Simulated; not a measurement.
CaS: levels along high-symmetry lines

```yaml
crystal:
  lattice:
    - [4.81120, 0.00000, 0.00000]
    - [-2.40560, 4.16662, 0.00000]
    - [0.00000, 0.00000, 5.65279]
  atoms:
    - { symbol: Ca, position: [0.33333, 0.66667, 0.93801] }
    - { symbol: Ca, position: [0.66667, 0.33333, 0.43801] }
    - { symbol: S, position: [0.33333, 0.66667, 0.43799] }
    - { symbol: S, position: [0.66667, 0.33333, 0.93799] }
```

Atom numbers follow the list: Ca1, Ca2, S3, S4.

The structure comes from a relaxation in the same program, started in the wurtzite type, and has space group P6_3/mmc. Whether it is a known phase or the ground state wasn't checked. The relaxation left the symmetry of that type.

Method: DFT, PBE, all-electron LAPW, scalar-relativistic.

Settings: a Γ-centred 10×10×5 k mesh, Fermi–Dirac smearing of 0.05 eV, basis error target 1 meV/atom, no spin polarisation.

Points in fractions of the reciprocal vectors of this cell: Γ (0, 0, 0), M (0.5, 0, 0), K (0.333, 0.333, 0), A (0, 0, 0.5), L (0.5, 0, 0.5), H (0.333, 0.333, 0.5). The path joins them by straight lines in the order Γ–M–K–Γ–A–L–H–A–L; legs that retrace an earlier one aren't tabulated. Energies are in eV from the top of the valence band.

Question: List the levels at A between -20 and 4.5 eV.

Answer: -10.69 (×2), -1.82 (×2), -1.33 (×4), 4.28 (×2).

Question: List the levels at H between -20 and 4.5 eV.

Answer: -10.49 (×2), -2.44 (×2), -1.41 (×2), -0.84 (×2), 3.74 (×2).

Question: List the levels at L between -20 and 4.5 eV.

Answer: -10.52 (×2), -2.50 (×2), -1.12 (×2), -1.02 (×2), 4.03 (×2).

Question: What is the band gap?

Answer: 2.77 eV, indirect from Γ to K (0.333, 0.333, 0).

Timing: the run behind this (4 atoms in its input) took 46 s of wall time on one thread of Arm Neoverse V2. Command: `dft run input.yaml --threads 1 --pin off --max-ram 3072MiB --backend cpu --events-out ev --progress --plain --runs-dir out`. The host was shared, so the time is rough. The program was a development build.
